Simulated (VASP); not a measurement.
SrTe in VASP 6.6.1, single-point calculation

INCAR

```
ISIF = 2
LREAL = .FALSE.
ISMEAR = 1
LASPH = .TRUE.
NSW = 0
ENCUT = 520
EDIFF = 1E-7
LWAVE = .FALSE.
NBANDS = 15
NELM = 63
IBRION = -1
PREC = Accurate
GGA = 91
SIGMA = 0.005
ALGO = Normal
LCHARG = .FALSE.
```

KPOINTS

```
KPOINTS created by Atomic Simulation Environment
0
Gamma
6 6 6
0 0 0
```

POSCAR

```
Sr Te
 1.0000000000000000
    -0.0000000000000000    3.3527582035667987    3.3527582035667987
     3.3527582035667987   -0.0000000000000000    3.3527582035667987
     3.3527582035667987    3.3527582035667987    0.0000000000000000
 Sr  Te
   1   1
Cartesian
 -0.0000000000000000 -0.0000000000000000 -0.0000000000000000
  3.3527582035667987  3.3527582035667987  3.3527582035667987
```

The recommended PBE PAW datasets give the neutral cell 16 valence electrons.

Command

```
mpirun -np 1 vasp_std
```

OSZICAR

```
N       E                     dE             d eps       ncg     rms          rms(c)
DAV:   1     0.661717667017E+02    0.66172E+02   -0.67936E+03   480   0.918E+02
DAV:   2    -0.463439913079E+01   -0.70806E+02   -0.65841E+02   613   0.175E+02
DAV:   3    -0.835785333707E+01   -0.37235E+01   -0.37011E+01   740   0.345E+01
DAV:   4    -0.845996975133E+01   -0.10212E+00   -0.10209E+00   633   0.546E+00
DAV:   5    -0.846171579022E+01   -0.17460E-02   -0.17460E-02   726   0.667E-01    0.142E+01
DAV:   6    -0.835803623141E+01    0.10368E+00   -0.13496E-01   571   0.205E+00    0.854E+00
DAV:   7    -0.836004625058E+01   -0.20100E-02   -0.16487E-01   586   0.248E+00    0.115E+00
DAV:   8    -0.835947342301E+01    0.57283E-03   -0.22248E-02   522   0.716E-01    0.415E-01
DAV:   9    -0.835956458253E+01   -0.91160E-04   -0.10215E-03   592   0.218E-01    0.222E-01
DAV:  10    -0.835975260424E+01   -0.18802E-03   -0.14884E-04   522   0.750E-02    0.501E-02
DAV:  11    -0.835976047576E+01   -0.78715E-05   -0.11942E-05   717   0.159E-02    0.433E-02
DAV:  12    -0.835976219570E+01   -0.17199E-05   -0.96143E-06   557   0.140E-02    0.357E-02
DAV:  13    -0.835976270691E+01   -0.51121E-06   -0.61244E-07   578   0.490E-03    0.892E-03
DAV:  14    -0.835976275825E+01   -0.51341E-07   -0.51812E-08   450   0.120E-03
   1 F= -.83597628E+01 E0= -.83597628E+01  d E =0.101537E-85
```

From OUTCAR

```
k-points           NKPTS =     16   k-points in BZ     NKDIM =     16   number of bands    NBANDS=     15

   NELECT =      16.0000    total number of electrons

   dimension x,y,z NGX =    36 NGY =   36 NGZ =   36
   dimension x,y,z NGXF=    72 NGYF=   72 NGZF=   72

  energy-cutoff  :      520.00
  volume of cell :       75.38
      direct lattice vectors                 reciprocal lattice vectors
     0.000000000  3.352758204  3.352758204    -0.149130945  0.149130945  0.149130945
     3.352758204  0.000000000  3.352758204     0.149130945 -0.149130945  0.149130945
     3.352758204  3.352758204  0.000000000     0.149130945  0.149130945 -0.149130945

 k-points in reciprocal lattice and weights: KPOINTS created by Atomic Simulation Env
   0.00000000  0.00000000  0.00000000       0.005
   0.16666667  0.00000000  0.00000000       0.037
   0.33333333  0.00000000  0.00000000       0.037
   0.50000000  0.00000000  0.00000000       0.019
   0.16666667  0.16666667  0.00000000       0.028
   0.33333333  0.16666667  0.00000000       0.111
   0.50000000  0.16666667  0.00000000       0.111
  -0.33333333  0.16666667  0.00000000       0.111
   ...

 E-fermi :   2.7387

 k-point     1 :       0.0000    0.0000    0.0000
  band No.  band energies     occupation
      1     -32.0028      2.00000
      2     -14.0523      2.00000
      3     -14.0523      2.00000
      4     -14.0523      2.00000
      5      -7.2305      2.00000
      6       2.6692      2.00000
      7       2.6692      2.00000
      8       2.6692      2.00000
      9       5.4518      0.00000
     10       5.9451      0.00000
     11       5.9451      0.00000
     12       5.9451      0.00000
     13       6.5646      0.00000
     14       6.5646      0.00000
     15      10.1822      0.00000

 k-point     2 :       0.1667    0.0000    0.0000
  band No.  band energies     occupation
      1     -32.0018      2.00000
      2     -14.0819      2.00000
      3     -14.0536      2.00000
      4     -14.0536      2.00000
      5      -7.0910      2.00000
      6       1.6587      2.00000
      7       2.3176      2.00000
      8       2.3176      2.00000
      9       5.8075      0.00000
     10       6.2903      0.00000
     11       6.2903      0.00000
     12       6.8297      0.00000
     13       7.2556      0.00000
     14       7.2556      0.00000
     15      10.9769      0.00000

 k-point     3 :       0.3333    0.0000    0.0000
  band No.  band energies     occupation
      1     -31.9998      2.00000
      2     -14.1394      2.00000
      3     -14.0564      2.00000
      4     -14.0564      2.00000
      5      -6.7906      2.00000
      6       0.4021      2.00000
      7       1.8015      2.00000
      8       1.8015      2.00000
      9       6.0783      0.00000
     10       7.1424      0.00000
     11       7.1424      0.00000
     12       8.2512      0.00000
     13       8.7505      0.00000
     14       8.7505      0.00000
     15      10.6286      0.00000

 ...

  Total        0.0940533      0.0940533      0.0940533      0.0000000     -0.0000000     -0.0000000
  in kB        1.9991608      1.9991608      1.9991608      0.0000000     -0.0000000     -0.0000000
  external PRESSURE =       1.9991608 kB  Pullay stress =       0.0000000 kB

 POSITION                                       TOTAL-FORCE (eV/Angst)
 -----------------------------------------------------------------------------------
      0.00000      0.00000      0.00000         0.000000      0.000000      0.000000
      3.35276      3.35276      3.35276         0.000000     -0.000000     -0.000000
 -----------------------------------------------------------------------------------
    total drift:                                0.000000      0.000000      0.000000

  FREE ENERGIE OF THE ION-ELECTRON SYSTEM (eV)
  ---------------------------------------------------
  free  energy   TOTEN  =        -8.3597627583 eV

  energy  without entropy=       -8.3597627583  energy(sigma->0) =       -8.35976276
```

It converged. Results: gap between bands v and c on the k mesh 1.74 eV; least direct gap on the k mesh 2.47 eV; pressure 0.2 GPa. Band v is the last that the valence electrons fill when counted band by band, and c is the next.

On sound settings r²SCAN gives a gap of 2.14 eV on its mesh and a pressure of 0.1 GPa for the intended cell.

The run took about 29 s on one core of a shared host (Intel Xeon Platinum 8488C) and held 0.21 GiB at most.
